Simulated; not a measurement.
## The series AcX in the WC-type structure

All numbers are results of PBEsol, scalar-relativistic (spin polarisation where moments were expected) in a plane-wave PAW code at 600 eV, Gaussian smearing of 0.05 eV, not measurements.

Each member was relaxed to zero pressure in space group P-6m2; constants are those of the conventional cell. Not every member need form in this structure.

| X | a (Å) | c (Å) | V (Å³/atom) | shortest unlike bond (Å) | gap (eV) | B0 (GPa) | E_f (eV/atom) |
| --- | --- | --- | --- | --- | --- | --- | --- |
| B | 4.041 | 3.389 | 23.97 | 2.88 | metal | 55 | 0.74 |
| C‡ | 3.765 | 3.387 | 20.79 | 2.76 | metal | 76 | 0.73 |
| N | 3.655 | 3.334 | 19.29 | 2.69 | semimetal (overlap 0.3) | 105 | -0.94 |
| O | 3.609 | 3.427 | 19.33 | 2.70 | metal | 99 | -2.35 |
| S | 4.036 | 3.931 | 27.73 | 3.05 | metal | 67 | -1.86 |
| As | 4.325 | 3.962 | 32.08 | 3.19 | ≈0 (semimetal) | 58 | -1.20 |
| Se | 4.154 | 4.111 | 30.71 | 3.16 | metal | 59 | -1.73 |
| Sb | 4.567 | 4.206 | 37.99 | 3.37 | ≈0 (semimetal) | 48 | -0.99 |
| Te | ? | ? | ? | ? | ? | ? | ? |

Task: Estimate the row for X = Te.

Result: a (Å) 4.382, c (Å) 4.356, V (Å³/atom) 36.23, shortest unlike bond (Å) 3.34, gap (eV) metal, B0 (GPa) 51, E_f (eV/atom) -1.41.

The volume runs from 19.29 Å³/atom (N) to 37.99 Å³/atom (Sb). The bands overlap or come within 0.1 eV for N, As, Sb; the others are metals.

Down the group N–As–Sb the volume grows by 97 % as the atoms gain shells; the longer bonds are softer (B0 from 105 GPa for N to 48 GPa for Sb).

Down the group O–S–Se–Te the volume grows by 87 % as the atoms gain shells; the longer bonds are softer (B0 from 99 GPa for O to 51 GPa for Te); E_f weakens from -2.35 (O) to -1.41 eV/atom (Te) along with the longer bonds and the falling electronegativity of the changed element (O 3.44, S 2.58, Se 2.55, Te 2.10 on Pauling's scale).

For N, As, Sb the 3 valence electrons of Ac just fill the anion's shell; these members are semimetals at this level, the bands touching or overlapping, while O, S, Se, Te leave the count unbalanced, with a metal as the result.

‡ The elastic check found it unstable, so the cell may be held only by its symmetry; for metals the mesh of that check is too coarse to be sure. No mark: no distortion tried lowers the energy by 0.5 meV/atom or more (2 in metals), or none was tried. The heavy elements are treated without spin–orbit coupling. The PAW datasets are PBE ones. Semimetal marks a closed-shell electron count whose filled and empty bands touch or overlap (in eV, over the k-mesh); semilocal functionals overstate such overlaps, so the smaller ones may in fact be gaps. In AcB, AcC the metal gives fewer electrons than the anions want; such holes in the anion p band tend to pair the anions or to polarise, which a symmetric cell run without spin polarisation may not show, so these metals and their energies are less sure. E_f is the formation energy from the elements run alike, at 0 K, without zero-point energy or any correction for the binding of gas molecules or dispersion between the molecules, chains or layers of the solid elements; it is good to about 0.01 eV/atom as a calculation.

All runs used the PAW datasets of the set soft_2.

Wall times with 2 atoms in the input, where recorded: PBEsol fixed-volume relaxation (35 runs), 6.3 to 17 s each; PBEsol single point (9 runs), 6.9 to 28 s each. They ran on 4 threads of Arm Neoverse V1 or Arm Neoverse V2 (where recorded). Launch command of the longest: `dft run input.yaml --threads 4 --pin off --max-ram 4096MiB --backend cpu --events-out ev --progress --plain --runs-dir out`. The times give a sense of scale, and aren't a controlled comparison. Some hosts were shared, so the times are rough. The program was a development build.
